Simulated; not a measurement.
Computed with DFT PBE, scalar-relativistic, plane waves, PAW. All cells share a 420 eV cutoff and Γ-centred k meshes spaced at most about 0.3 Å⁻¹ (about 0.25 or finer for metals, 2π included). No spin polarisation.

These are static total energies at zero pressure.

Problem. Which of these relaxed structures of Ba3As2 is the lowest in energy?
A.

```
CELL_PARAMETERS angstrom
9.09597 0.00000 0.00000
0.00000 9.09597 0.00000
0.00000 0.00000 4.38740
ATOMIC_POSITIONS crystal
Ba 0.50000 0.50000 0.00000
Ba 0.00000 0.00000 0.00000
Ba 0.63394 0.13394 0.50000
Ba 0.36606 0.86606 0.50000
Ba 0.13394 0.36606 0.50000
Ba 0.86606 0.63394 0.50000
As 0.16963 0.66963 0.00000
As 0.83037 0.33037 0.00000
As 0.66963 0.83037 0.00000
As 0.33037 0.16963 0.00000
```

B.

```
CELL_PARAMETERS angstrom
4.04012 2.33256 3.94447
-4.04012 2.33256 3.94447
0.00000 -4.66513 3.94447
ATOMIC_POSITIONS crystal
Ba 0.70917 0.29083 0.00000
Ba 0.00000 0.70917 0.29083
Ba 0.29083 0.00000 0.70917
As 0.79916 0.79916 0.79916
As 0.20084 0.20084 0.20084
```

C.

```
CELL_PARAMETERS angstrom
5.58752 0.00000 0.00000
-2.79376 4.83894 0.00000
0.00000 0.00000 7.12036
ATOMIC_POSITIONS crystal
Ba 0.66667 0.33333 0.80612
Ba 0.33333 0.66667 0.19388
Ba 0.00000 0.00000 0.50000
As 0.33333 0.66667 0.71556
As 0.66667 0.33333 0.28444
```

Solution. C. The next of these, A, lies 85 meV/atom higher. Forms: C P-3m1; A P4/mbm; B R32. Counting As atoms around Ba (those within 1.25 times the shortest such distance or 1.15 times the sum of covalent radii; a plus sign parts nearer from farther groups; a slash parts the counts of unlike sites): C has Ba 4+1/6; A has Ba 4/6; B has Ba 4. All come from invented guesses.

For metals, differences of a few meV/atom aren't resolved. Cells relaxed within their symmetry can be saddle points. Some candidate types were left out of the draw beforehand, so a known form may be missing.
